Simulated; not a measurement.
ZnCd5S6 and its competing phases

These are results of an electronic-structure code, DFT PBE, scalar-relativistic, plane waves, PAW, not measurements. Settings: cutoff 420 eV, Γ-centred meshes spaced at most about 0.3 Å⁻¹ (2π included), Gaussian smearing. No spin polarisation.

Energies over the elements count from the elements' standard structures at the same level, with no fitted energy shifts.

All energies are static (0 K, no zero-point motion). The reference form of S is held partly by dispersion forces, which this level lacks.

The competitors are the elements and 10 reference phases of this chemical system (from databases or known types, among them Cd2S, CdS, CdS2, Zn3Cd, Zn3CdS4, ZnCd3S4, ZnCdS2, ZnS), relaxed at the same level; other known phases may be missing.

The candidate was reached from: Zn and Cd ordered on zinc blende sites.

```yaml
crystal:
  lattice:
    - [4.12028, 0.00000, 0.00000]
    - [0.00000, 4.12028, 0.00000]
    - [0.00000, 0.00000, 17.64590]
  atoms:
    - { symbol: Zn, position: [0.50000, 0.50000, 0.50000] }
    - { symbol: Cd, position: [0.00000, 0.00000, 0.00000] }
    - { symbol: Cd, position: [0.50000, 0.50000, 0.17182] }
    - { symbol: Cd, position: [0.00000, 0.00000, 0.34368] }
    - { symbol: Cd, position: [0.00000, 0.00000, 0.65632] }
    - { symbol: Cd, position: [0.50000, 0.50000, 0.82818] }
    - { symbol: S, position: [0.50000, 0.00000, 0.25775] }
    - { symbol: S, position: [0.00000, 0.50000, 0.42989] }
    - { symbol: S, position: [0.50000, 0.00000, 0.57011] }
    - { symbol: S, position: [0.00000, 0.50000, 0.74225] }
    - { symbol: S, position: [0.50000, 0.00000, 0.91409] }
    - { symbol: S, position: [0.00000, 0.50000, 0.08591] }
```

Q: Where does it stand against these competitors?

A: Not stable. Its formation energy is -0.676 eV/atom. The lowest competing mixture at this composition is this:

```tsv
phase	space group	source	share of atoms	ΔE_f (eV/atom)
CdS	P6_3mc (No. 186)	COD	0.8333	-0.660
ZnS	F-43m (No. 216)	COD	0.1667	-0.822
```

The mixture lies at -0.687 eV/atom, and the candidate lies 11 meV/atom above it. The candidate matches no cell in the subsets of the Crystallography Open Database and the Materials Project at hand. That margin is within the range where metastable phases are often made. Whether it is a true minimum wasn't tested by phonons.
